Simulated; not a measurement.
# AgBiSe2: a single-point run

The task is a single-point run on AgBiSe2. The structure is shown as the input types it.

Program: an electronic-structure code. Level of theory: density functional or hybrid calculation with the settings of its input, plane waves (as first typed). These are calculated values, not measurements.

### Step 1. Starting point

The structure is trigonal, space group R-3m (No. 166). The conventional cell has a = 4.174 Å, b = 4.174 Å, c = 19.777 Å, α = 90.00°, β = 90.00°, γ = 120.00°. Ag (site symmetry -3m) is surrounded by 6 Se at 2.88 Å. Bi (site symmetry -3m) has 6 Se at 2.96 Å as nearest neighbours. Se (site symmetry 3m) has 3 Ag at 2.88 Å and 3 Bi at 2.96 Å as nearest neighbours.

The cell carries a charge of +2 e.

Structure file:

```
CELL_PARAMETERS angstrom
2.08685 1.20484 6.59240
-2.08685 1.20484 6.59240
0.00000 -2.40968 6.59240
ATOMIC_POSITIONS crystal
Ag 0.00000 0.00000 0.00000
Bi 0.50000 0.50000 0.50000
Se 0.74619 0.74619 0.74619
Se 0.25381 0.25381 0.25381
```

### Step 2. Input and run

Contents of input.yaml:

```yaml
crystal:
  lattice:
    - [2.0868452045, 1.2048406405, 6.5923958074]
    - [-2.0868452045, 1.2048406405, 6.5923958074]
    - [0.0, -2.4096812811, 6.5923958074]
  atoms:
    - { symbol: Ag, position: [0.0, 0.0, 0.0] }
    - { symbol: Bi, position: [0.5, 0.5, 0.5] }
    - { symbol: Se, position: [0.7461861626, 0.7461861626, 0.7461861626] }
    - { symbol: Se, position: [0.2538138374, 0.2538138374, 0.2538138374] }
kpoints:
  mp_grid: { grid: [6, 6, 6] }
hamiltonian:
  xc: pbe
scf:
  occupations: { method: fixed }
  n_extra_bands: 5
  max_iter: 76
output:
  forces: true
  stress: true
  eigenvalues: true
total_charge: 2
```

Command:

```
$ dft run input.yaml --threads 4 --pin off --max-ram 3686MiB --backend cpu --events-out ev --progress --plain --runs-dir out
```

What happens when this is run?

This run ends as converged, with warnings (band overlap at count, metallic iterate, unresolved pair at count). Its log warns: «a fill by count may have filled part of one level: at k-index 13 the highest filled band, 9.580723 eV, and the lowest empty band, 9.580723 eV, stand 5.329e-15 eV apart ...»

Look at the input: total_charge is 2. The net charge is not the one intended, so the run treats another number of electrons.

To check: delete total_charge (the default then holds).

The run behind this (4 atoms in its input) took 2.4 s (wall time) on 4 threads (processor not recorded). The program was a development build.
